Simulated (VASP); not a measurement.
# GaN: elastic tensor from stress against strain

GaN, F-43m (no. 216), 2 atoms in the cell. R2SCAN, elastic tensor from stress against strain; PAW potentials Ga_d, N (PBE set).

Geometry: relaxed with this functional; Strain step: 0.005.

## Input

INCAR:
```
SYSTEM = GaN
ALGO = Normal
EDIFF = 1E-8
EDIFFG = -0.002
ENCUT = 720
IBRION = 2
ISIF = 2
ISMEAR = 0
KPAR = 4
LASPH = .True.
LCHARG = .False.
LMIXTAU = .True.
LREAL = .False.
LWAVE = .False.
METAGGA = R2SCAN
NELM = 120
NSW = 30
PREC = Accurate
SIGMA = 0.02
```

KPOINTS:
```
Automatic mesh
0
Gamma
  16 16 16
  0 0 0
```

POSCAR.step1:
```
GaN
 1.0000000000000000
     0.0000000000000000    2.2535587480444108    2.2535587480444108
     2.2422909543041887    0.0000000000000000    2.2535587480444108
     2.2422909543041887    2.2535587480444108    0.0000000000000000
 Ga  N
   1   1
Direct
  0.0000000000000000  0.0000000000000000  0.0000000000000000
  0.2500000000000000  0.2500000000000000  0.2500000000000000
```

POSCAR.step2:
```
GaN
 1.0000000000000000
     0.0000000000000000    2.2535587480444108    2.2535587480444108
     2.2648265417846325    0.0000000000000000    2.2535587480444108
     2.2648265417846325    2.2535587480444108    0.0000000000000000
 Ga  N
   1   1
Direct
  0.0000000000000000  0.0000000000000000 -0.0000000000000000
  0.2500000000000000  0.2500000000000000  0.2500000000000000
```

POSCAR.step3:
```
GaN
 1.0000000000000000
     0.0000000000000000    2.2479248511742997    2.2479248511742997
     2.2535587480444108   -0.0056338968701110    2.2535587480444108
     2.2535587480444108    2.2535587480444108   -0.0056338968701110
 Ga  N
   1   1
Direct
  0.0000000000000000  0.0000000000000000  0.0000000000000000
  0.2500000000000000  0.2500000000000000  0.2500000000000000
```

POSCAR.step4:
```
GaN
 1.0000000000000000
     0.0000000000000000    2.2591926449145219    2.2591926449145219
     2.2535587480444108    0.0056338968701110    2.2535587480444108
     2.2535587480444108    2.2535587480444108    0.0056338968701110
 Ga  N
   1   1
Direct
  0.0000000000000000  0.0000000000000000 -0.0000000000000000
  0.2500000000000000  0.2500000000000000  0.2500000000000000
```

Commands (each step's output is kept before the next begins):
```
cat potpaw_PBE.64/Ga_d/POTCAR potpaw_PBE.64/N/POTCAR > POTCAR
cp POSCAR.step1 POSCAR
mpirun -np 4 vasp_std > vasp.out
rm WAVECAR CHG
cp POSCAR.step2 POSCAR
mpirun -np 4 vasp_std > vasp.out
rm WAVECAR CHG
cp POSCAR.step3 POSCAR
mpirun -np 4 vasp_std > vasp.out
rm WAVECAR CHG
cp POSCAR.step4 POSCAR
mpirun -np 4 vasp_std > vasp.out
```

## Result

- Bulk modulus (GPa): 195.7
- Shear modulus (GPa): 112.7

Elastic tensor (GPa):

|  | xx | yy | zz | yz | xz | xy |
|---|---|---|---|---|---|---|
| xx | 283.8 | 151.6 | 151.6 | 0.0 | 0.0 | 0.0 |
| yy | 151.6 | 283.8 | 151.6 | 0.0 | 0.0 | 0.0 |
| zz | 151.6 | 151.6 | 283.8 | 0.0 | 0.0 | 0.0 |
| yz | 0.0 | 0.0 | 0.0 | 161.1 | 0.0 | 0.0 |
| xz | 0.0 | 0.0 | 0.0 | 0.0 | 161.1 | 0.0 |
| xy | 0.0 | 0.0 | 0.0 | 0.0 | 0.0 | 161.1 |

Limits: the cell was relaxed beforehand at a higher cutoff and on a dense mesh; whether these settings would do for relaxing it wasn't tried.

VASP 6.6.1 took 906 s on 4 cores (Intel Xeon 6975P-C (Granite Rapids)), a shared host.
